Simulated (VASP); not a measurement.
# WS₂: electric field gradients, 5 variants

WS₂, R3m (no. 160), 3 atoms in the cell. PBE, electric field gradients; PAW potentials W_sv, S (PBE set).

| Cell | Vzz of S (V/Å²) | Vzz of W (V/Å²) | Time (s) |
|---|---|---|---|
| strain = -0.02 | -46.87 | -167.46 | 60 |
| strain = -0.01 | -43.96 | -160.36 | 48 |
| as given | -41.00 | -153.29 | 49 |
| strain = 0.01 | -37.99 | -146.25 | 51 |
| strain = 0.02 | -34.95 | -139.24 | 60 |

Limits: The S sites differ; the column shows the first in the POSCAR; spin-orbit coupling is left out, which can matter next to heavy atoms; the strain is along z alone, with the lattice in the plane and the fractional coordinates held.

## Input of the first row

INCAR:
```
GGA = PE
PREC = Accurate
ENCUT = 400
EDIFF = 1E-7
LREAL = F
LASPH = T
ALGO = Normal
NELM = 120
LWAVE = F
LCHARG = F
ISMEAR = 0
SIGMA = 0.02
KPAR = 2
LEFG = T
QUAD_EFG = 0 -67.8
```

KPOINTS:
```
k-points
0
Gamma
  9 9 9
```

POSCAR:
```
WS2
1.0
    1.5790000000      0.9116360751      6.0400666666
   -1.5790000000      0.9116360751      6.0400666666
    0.0000000000     -1.8232721501      6.0400666666
W S
1 2
Direct
    0.0000000000      0.0000000000      0.0000000000
    0.5810000000      0.5810000000      0.5810000000
    0.7503000000      0.7503000000      0.7503000000
```

Commands:
```
cat potpaw_PBE.64/W_sv/POTCAR potpaw_PBE.64/S/POTCAR > POTCAR
mpirun -np 2 vasp_std > vasp.out
```

VASP 6.6.1 took 60 s on 2 cores (Intel Xeon 6975P-C (Granite Rapids)), a shared host.
